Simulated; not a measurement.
An input:

```yaml
crystal:
  lattice:
    - [14.0, 0.0, 0.0]
    - [0.0, 14.4, 0.0]
    - [0.0, 0.0, 14.8]
  atoms:
    - { symbol: Pb, position: [0.5, 0.5, 0.5], spin: 4.0 }
  symmetry: { detect: false, time_reversal: true }
hamiltonian:
  xc: lda
  pseudopotentials:
    kind: paw
    paw:
      Pb: "pseudopotentials/Pb.paw"
basis:
  ecutwfc: 420
  fft_grid_basis: typed
kpoints:
  mp_grid: { grid: [1, 1, 1], shift: [0, 0, 0] }
magnetization:
  spin_polarized: true
scf:
  occupations: { method: fermi_dirac, width: 0.01 }
```

Output

```
Warning: the record states the generating functional pbe (its physics header spells it `PBE`), which answers neither for hamiltonian.xc's functional nor for the lda family's — results may be inconsistent (PPs are generated against a specific XC)
Engine: dft, aarch64-unknown-linux-gnu
Pseudopotentials: kind: paw
Pseudopotential: Pb, paw, valence charge 14, recommended cutoff 420 eV (normal) 
Functional definition: SPW92
  exchange = slater_x
  correlation = pw_c
Crystal: 1 atoms, lattice volume = 2983.680 Å³
Basis set: ecut = 420 eV, 58327 PW (Γ)
Bands: 13, of which v1, the nominal top of the filled ones, is band 7 counted from 1 (6 counted from 0)
Symmetry: 1 space group operations
k-points: 1
Non-local potential: Pb, projectors of the file, l = 0: 2, l = 1: 2, l = 2: 2, l = 3: 2
PAW form: soft (Blöchl's): semilocal exchange-correlation on the pseudo side does not see the compensation charge
PAW frozen core: Pb, regenerated for the run's functional, and the local potential with it (the file was generated under x = pbe(κ = 0.804, μ = 0.2195149727645171), c = pbe(β = 0.06672455060314922))
PAW one-centre angular grid: Pb, 590 points (default); XC on 64 Gauss nodes
Initial density: superposition of atomic densities (neutral atoms: chi_scale 0, normalization atom)
Starting moments: Σ|m| = 4 μB on 1 of 1 site
Initial wavefunctions: pseudopotential atomic-orbital guess
Functional: x = slater, c = lda
iter 1 solved again at ethr=5.92e-5 eV; its pass at ethr=3.10e-3 eV (dr2=8.29e-3 eV) is discarded
SCF iter   1: F=—  HF=-11597.237127 eV  |F-HF|=—  |Δ(HF+E_count)|=         —  Δρ=1.48e-2 (↑1.48e-2 ↓1.47e-2)  dr2=1.16e-2  dr2_m=5.92e0  M=2.000 μB ∫|m|=2.000 μB  β_m=0.30  ethr=5.92e-5  ⟨swp⟩=4.5  Hψ=255  notcnv=0
eigensolver tolerance schedule calibrated: the retry pair's looser diagonalisation under-reported the residual by θ = 0.28 (0.16/decade); ethr = c·dr2/N_el runs at the constant in force after the calibration composes with the one it found (an armed cap, an earlier calibration), c = 3.7e-2
spin=Collinear: Resta preconditioning applied to the charge; magnetization (m = ρ↑ − ρ↓) channel mixes plain (no charge-response kernel on spin).
SCF iter   2: F=—  HF=-11597.914498 eV  |F-HF|=—  |Δ(HF+E_count)|=   6.77e-1  Δρ=1.05e-2 (↑1.05e-2 ↓1.04e-2)  dr2=3.33e-3  dr2_m=2.97e0  M=2.000 μB ∫|m|=2.000 μB  β_m=0.30  ethr=3.04e-5  ⟨swp⟩=5.5  Hψ=73  notcnv=0
spin-set hold released at iteration 2 (site moments show no strong build): the magnetisation degrees of freedom join the quasi-Newton model from the next iteration; the mixer history was kept
SCF iter   3: F=—  HF=-11598.255247 eV  |F-HF|=—  |Δ(HF+E_count)|=   3.41e-1  Δρ=7.41e-3 (↑7.41e-3 ↓7.37e-3)  dr2=1.13e-4  dr2_m=1.49e0  M=2.000 μB ∫|m|=2.000 μB  β_m=0.06  ethr=8.77e-6  ⟨swp⟩=6.5  Hψ=81  notcnv=0
SCF iter   4: F=—  HF=-11598.377239 eV  |F-HF|=—  |Δ(HF+E_count)|=   1.22e-1  Δρ=5.96e-3 (↑5.96e-3 ↓5.92e-3)  dr2=1.04e-4  dr2_m=9.66e-1  M=2.000 μB ∫|m|=2.000 μB  β_m=0.39  ethr=2.97e-7  ⟨swp⟩=4.5  Hψ=83  notcnv=0
SCF iter   5: F=—  HF=-11598.592704 eV  |F-HF|=—  |Δ(HF+E_count)|=   2.15e-1  Δρ=1.23e-3 (↑1.23e-3 ↓1.21e-3)  dr2=3.79e-4  dr2_m=4.06e-2  M=2.000 μB ∫|m|=2.000 μB  β_m=0.66  ethr=2.73e-7  ⟨swp⟩=5.0  Hψ=94  notcnv=0
SCF iter   6: F=—  HF=-11598.602597 eV  |F-HF|=—  |Δ(HF+E_count)|=   9.89e-3  Δρ=1.21e-4 (↑1.21e-4 ↓2.34e-5)  dr2=9.43e-4  dr2_m=1.04e-4  M=2.000 μB ∫|m|=2.000 μB  β_m=0.60  ethr=2.73e-7  ⟨swp⟩=6.0  Hψ=86  notcnv=0
SCF iter   7: F=—  HF=-11598.602658 eV  |F-HF|=—  |Δ(HF+E_count)|=   6.04e-5  Δρ=1.87e-4 (↑1.87e-4 ↓1.72e-5)  dr2=2.24e-3  dr2_m=2.36e-4  M=2.000 μB ∫|m|=2.000 μB  β_m=0.42  ethr=2.73e-7  ⟨swp⟩=4.5  Hψ=54  notcnv=0  recentre
SCF iter   8: F=—  HF=-11598.602573 eV  |F-HF|=—  |Δ(HF+E_count)|=   8.48e-5  Δρ=8.34e-6 (↑5.95e-6 ↓8.34e-6)  dr2=1.37e-6  dr2_m=1.11e-6  M=2.000 μB ∫|m|=2.000 μB  β_m=0.56  ethr=2.73e-7  ⟨swp⟩=4.5  Hψ=50  notcnv=0
SCF iter   9: F=—  HF=-11598.602576 eV  |F-HF|=—  |Δ(HF+E_count)|=   2.85e-6  Δρ=1.37e-5 (↑1.37e-5 ↓1.69e-6)  dr2=1.20e-5  dr2_m=1.28e-6  M=2.000 μB ∫|m|=2.000 μB  β_m=0.56  ethr=3.59e-9  ⟨swp⟩=2.0  Hψ=53  notcnv=0  defer=2
SCF iter  10: F=—  HF=-11598.602575 eV  |F-HF|=—  |Δ(HF+E_count)|=   3.19e-7  Δρ=5.84e-6 (↑5.84e-6 ↓1.05e-6)  dr2=2.22e-6  dr2_m=2.39e-7  M=2.000 μB ∫|m|=2.000 μB  β_m=0.50  ethr=3.59e-9  ⟨swp⟩=3.0  Hψ=38  notcnv=0  defer=2
Mixer restart at iter 10: flushing history
SCF iter  11: F=—  HF=-11598.602572 eV  |F-HF|=—  |Δ(HF+E_count)|=         —  Δρ=1.49e-6 (↑1.49e-6 ↓2.34e-7)  dr2=1.44e-7  dr2_m=1.57e-8  M=2.000 μB ∫|m|=2.000 μB  β_m=0.50  ethr=8.76e-9  ⟨swp⟩=2.5  Hψ=30  notcnv=0  defer=2
SCF iter  12: F=—  HF=-11598.602572 eV  |F-HF|=—  |Δ(HF+E_count)|=   2.92e-8  Δρ=3.56e-6 (↑3.56e-6 ↓1.27e-7)  dr2=8.13e-7  dr2_m=8.49e-8  M=2.000 μB ∫|m|=2.000 μB  β_m=0.33  ethr=2.63e-10  ⟨swp⟩=2.5  Hψ=50  notcnv=0  recentre
iter 13 did not close the SCF: its close was put off for the readings that it lacked (scf_convergence_deferred on its scf_iter line)
SCF iter  13: F=-11598.602572 eV  HF=-11598.602572 eV  |F-HF|=2.44e-9  |Δ(HF+E_count)|=   3.29e-8  Δρ=4.62e-7 (↑4.62e-7 ↓1.38e-7)  dr2=1.35e-8  dr2_m=1.73e-9  M=2.000 μB ∫|m|=2.000 μB  β_m=0.51  ethr=2.63e-10  ⟨swp⟩=1.0  Hψ=62  notcnv=0
iter 14 did not close the SCF: its close was put off for the readings that it lacked (scf_convergence_deferred on its scf_iter line)
SCF iter  14: F=-11598.602572 eV  HF=-11598.602572 eV  |F-HF|=1.46e-11  |Δ(HF+E_count)|=  7.57e-10  Δρ=6.80e-8 (↑6.80e-8 ↓3.09e-8)  dr2=3.39e-10  dr2_m=4.77e-11  M=2.000 μB ∫|m|=2.000 μB  β_m=0.46  ethr=3.55e-11  ⟨swp⟩=1.0  Hψ=72  notcnv=0
iter 15 did not close the SCF: its close was put off for the readings that it lacked (scf_convergence_deferred on its scf_iter line)
SCF iter  15: F=-11598.602572 eV  HF=-11598.602572 eV  |F-HF|=3.46e-11  |Δ(HF+E_count)|=  4.91e-11  Δρ=5.70e-8 (↑5.70e-8 ↓1.09e-8)  dr2=2.08e-10  dr2_m=2.24e-11  M=2.000 μB ∫|m|=2.000 μB  β_m=0.35  ethr=1.00e-12  ⟨swp⟩=1.0  Hψ=69  notcnv=0
iter 16 met the thresholds in force, and the SCF goes on: an eigenvalue changes by 1.38 meV, over its tolerance of 1.00 meV (output.eigenvalues, Limitations)
SCF iter  16: F=-11598.602572 eV  HF=-11598.602572 eV  |F-HF|=0.00e0  |Δ(HF+E_count)|=  3.64e-12  Δρ=1.34e-8 (↑1.34e-8 ↓9.82e-9)  dr2=1.19e-11  dr2_m=1.39e-12  M=2.000 μB ∫|m|=2.000 μB  β_m=0.41  ethr=1.00e-12  ⟨swp⟩=1.0  Hψ=57  notcnv=0
SCF iter  17: F=-11598.602572 eV  HF=-11598.602572 eV  |F-HF|=1.64e-11  |Δ(HF+E_count)|=    0.00e0  Δρ=5.06e-9 (↑5.06e-9 ↓2.29e-9)  dr2=1.56e-12  dr2_m=1.98e-13  M=2.000 μB ∫|m|=2.000 μB  ethr=1.00e-12  ⟨swp⟩=1.0  Hψ=57  notcnv=0
SCF 1 converged in 17 iterations: F = -11598.602572 eV  dr2 = 1.56e-12
iteration 17: the least curvature of the free energy that was read at this close is 0.796 (0.940 in the run's own bands): not negative
smearing (spin ↑): bands 6 to 8 share 2.000 electrons (bands counted from 0; each is filled to between 0.6666 and 0.6667 of a full level; at each k-point the levels lie within 7.6e-6 eV, against a smearing width of 0.0100 eV). The entropy term TS of this state is 0.0191 eV
SCF converged after 17 iterations
an eigenvalue changed by more than its tolerance at an iteration that met the thresholds in force, so the SCF went on 1 time: the last check found none over its tolerance
Magnetization: 2.0000 μB (8.0000 up, 6.0000 down)
Absolute magnetization: 2.0161 μB (∫|ρ↑−ρ↓|, with the PAW one-centre terms)
Spin contamination: 0.0006 ħ² per cell (⟨S²⟩ above its minimum at these occupations)
Per-site moments (μB) at R_I (Å): [(1.9998538000558126, 5.775)]
Free energy (F): -11598.602572 eV
Harris-Foulkes:  -11598.602572 eV  (|F-HF|=1.64e-11)
Internal energy: -11598.583477 eV  (E = F + TS)
E sigma→0 (E₀):  -11598.593024 eV
Entropy (-TS):   -0.019095 eV (-19.095 meV/atom)
Fermi energy:    -3.889015 eV
--- Per-component energies (eV) ---
  E_band       = -241.959686
  E_kinetic    = 287.872488
  E_local      = -2870.259930  (includes V_loc(G=0)·N_el)
  E_nonlocal   = 353.922915
  E_hartree    = 1225.992459
  E_xc         = -215.786696
  E_vxc        = -129.223861  (∫ρ·V_xc dr)
  E_paw        = -10102.345350  (= ΣΔE_a)
  E_vpaw       = -336.256271  (= ΣTr[D̂ρ^β])
  E_aug_tail   = 0.000046  (compensation charges beyond the density's cutoff)
  E_ewald      = -277.901696
  E_core_change = -0.077714  (= ΣΔE_core)
  E_smearing   = -0.019095  (= −TS)
  E_closure    = 0.000000  (closes the sum)
  Σ components = -11598.602572   (vs F -11598.602572, Δ=0.00e0)
--- Band table (eV) ---
  k-point 0 ↑: bands = ["-21.1133", "-21.1133", "-21.1133", "-21.1133", "-21.1133", "-12.4326", "-3.8960", "-3.8959", "-3.8959", "-0.5288", "0.4039", "0.5400", "0.5469"]
  k-point 0 ↓: bands = ["-20.9157", "-20.9157", "-20.9156", "-20.9156", "-20.9156", "-11.5904", "-2.9133", "-2.9133", "-2.9133", "-0.3152", "0.5004", "0.6170", "0.6179"]
```

Launched by

```sh
dft run input.yaml --threads 4 --pin off --max-ram 8192MiB --backend cpu --events-out ev --progress --plain --runs-dir out
```

On 4 threads of Arm Neoverse V2 (shared host) this took about 14 s of wall time and 51 s of CPU time, with 1.4 GiB at the peak.
